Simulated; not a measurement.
**Order or clustering in the alloy of GaAs and BAs, share of BAs 0.188**

Calculated with an electronic-structure code (density functional theory, PAW, plane waves); no spin–orbit coupling unless a column names it. Zincblende supercells of 64 atoms, Ga26B6As32, each with another arrangement on the 32 mixed sites. Volume and atoms (shape held) were relaxed with PBEsol at the single k point (¼, ¼, ¼) without its symmetry partners; r²SCAN is a single point at the single k point (¼, ¼, ¼) without its symmetry partners. A random alloy has 0.305 of its neighbour pairs on the mixed sites unlike.

```csv
cell,made as,"unlike share, first neighbours",second neighbours
A,random,0.312,0.333
B,clustered,0.260,0.292
C,quasirandom,0.302,0.292
D,unlike neighbours preferred,0.375,0.208
E,random,0.302,0.333
```

Problem. Which arrangement is likely lowest, and does the alloy prefer like or unlike neighbours?

Solution. PBEsol: D; r²SCAN: D.

```tsv
cell	PBEsol (meV per atom above the lowest)	r²SCAN (meV per atom above the lowest)	volume per atom (Å³)
A	11.8	11.2	20.68
B	17.0	16.0	20.68
C	16.3	15.7	20.67
D	0.0	0.0	20.65
E	15.2	14.4	20.69
```

By PBEsol the spread is 1.09 eV for the cell, 181 meV per atom of the rarer kind; kT is 26 meV at 300 K and 86 meV at 1000 K. The PBEsol energy falls as the share of unlike first neighbours grows (correlation -0.94), so within this cell unlike neighbours are preferred.

One sample of each arrangement in one small cell. Such cells bear on short-range order within one coherent crystal, not on whether the alloy separates into two; ordered cells could also gain by a change of shape or angles that was held.

Run times: 10 timed runs behind this (inputs of 64 atoms) needed 6.5 to 12 s of wall time each (median 8.4 s), on one NVIDIA GB300 GPU, with 8 threads of Arm Neoverse V2. Launch command: `dft run in.yaml --threads 8 --pin off --max-ram 118750MiB --runs-dir r --events-out ev --progress --plain --backend cuda --devices 0,`. The hosts were shared, and the program was a development build.
